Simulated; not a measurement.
# Structure optimisation: tungsten, fcc

Theory: DFT, r2SCAN, plane waves (500 eV) with PAW, scalar-relativistic. (PAW data from PBE, frozen cores regenerated.)

k-point mesh 14×14×14, Fermi-Dirac smearing 0.1 eV, no spin polarisation. Cell and atoms relax.

Starting structure:

```yaml
crystal:
  lattice:
    - [0.00000, 1.99362, 1.99362]
    - [1.99362, 0.00000, 1.99362]
    - [1.99362, 1.99362, 0.00000]
  atoms:
    - { symbol: W, position: [0.00000, 0.00000, 0.00000] }
```

The pressure at the start is 7.2 GPa. By how much does the volume change?

From 15.85 to 16.22 Å³ per atom, 2.3 %. The final cell has a = 4.018 Å.

How much energy does the relaxation gain?

8.2 meV per atom.

Path of the relaxation (the plane waves are chosen anew near the end, which can shift the energy a little):

```tsv
step	E − E(final) (meV/atom)	V (Å³/atom)	P (GPa)	max force (eV/Å)
0	8.21	15.847	7.21	0.000
1	0.30	16.254	-0.65	0.000
2	0.21	16.219	0.01	0.000
3	0.00	16.219	0.02	0.000
```

Time and hardware: the r2SCAN relaxation behind this needed 22 s on one thread of Intel Xeon Platinum 8259CL (Skylake/Cascade Lake). The host was shared, so the time is rough. The program was a development build.
